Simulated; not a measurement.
Below is a relaxed structure of Ta₃TiGe₈. The cell was found from a structure generator's guess, not taken from experiment.

The calculation used DFT PBE, scalar-relativistic, plane waves, PAW. Cutoff 420 eV, Γ-centred mesh, Gaussian smearing, no spin polarisation.

```yaml
crystal:
  lattice:
    - [2.52925, -4.38537, 0.00000]
    - [2.52925, 4.38537, 0.00000]
    - [0.00000, 0.00000, 8.88141]
  atoms:
    - { symbol: Ti, position: [0.50000, 0.50000, 0.00000] }
    - { symbol: Ta, position: [0.00000, 0.50000, 0.74941] }
    - { symbol: Ta, position: [0.50000, 0.00000, 0.25059] }
    - { symbol: Ta, position: [0.00000, 0.00000, 0.50000] }
    - { symbol: Ge, position: [0.83391, 0.65929, 0.24788] }
    - { symbol: Ge, position: [0.34071, 0.16609, 0.75212] }
    - { symbol: Ge, position: [0.16609, 0.34071, 0.24788] }
    - { symbol: Ge, position: [0.65929, 0.83391, 0.75212] }
    - { symbol: Ge, position: [0.66080, 0.33920, 0.50000] }
    - { symbol: Ge, position: [0.15902, 0.84098, 0.00000] }
    - { symbol: Ge, position: [0.33920, 0.66080, 0.50000] }
    - { symbol: Ge, position: [0.84098, 0.15902, 0.00000] }
```

Energies over the elements count from the elements' standard structures at the same level, with no fitted energy shifts.

(1) Find its symmetry and describe it.

(2) How far does it lie from the elements in energy?

(3) Is it a metal?

Answers

(1) C222 (No. 21). Conventional cell: a = 5.058 Å, b = 8.771 Å, c = 8.881 Å. Ti has 4 Ge at 2.64 Å, 6 Ge at 2.89–2.99 Å and 4 Ta at 3.37 Å; Ta on a site of symmetry 2 is surrounded by 4 Ge at 2.67–2.68 Å, 6 Ge at 2.89–2.96 Å, 2 Ta at 3.36 Å and 2 Ti at 3.37 Å; Ta on a site of symmetry 222 is surrounded by 4 Ge at 2.69 Å, 6 Ge at 2.90–2.98 Å and 4 Ta at 3.36 Å; around Ge on a site of symmetry 1 lie 2 Ge at 2.62–2.64 Å, 1 Ti at 2.64 Å, 1 Ta at 2.69 Å, 3 Ge at 2.85–2.99 Å, 3 Ta at 2.89–2.96 Å and 4 Ge at 3.34–3.40 Å; 2 more sites not described.

(2) −0.25 eV/atom. It lies below the elements, which doesn't yet make it stable against other compounds or structures.

(3) Yes, bands cross the Fermi level on the 8×8×4 mesh.

The last run used an 8×8×4 mesh (in the run's order of axes) for its 12-atom cell and Gaussian smearing of 0.10 eV. These runs have no spin–orbit coupling, which can matter for Ta. A later test with randomly moved atoms came back to the same energy, though modes that don't fit the test's cell weren't probed.

Wall-clock times with 12 atoms in the input, where recorded: PBE single point (2 runs), 7.7 to 38 s each; PBE cell relaxation, 86 s. They ran on 4 threads of Intel Xeon Platinum 8259CL (Skylake/Cascade Lake). Launch command: `dft run input.yaml --threads 4 --pin off --max-ram 8192MiB --backend cpu --events-out ev --progress --plain --runs-dir out`. The times give a sense of scale, and aren't a controlled comparison. The hosts were shared, and the program was a development build.
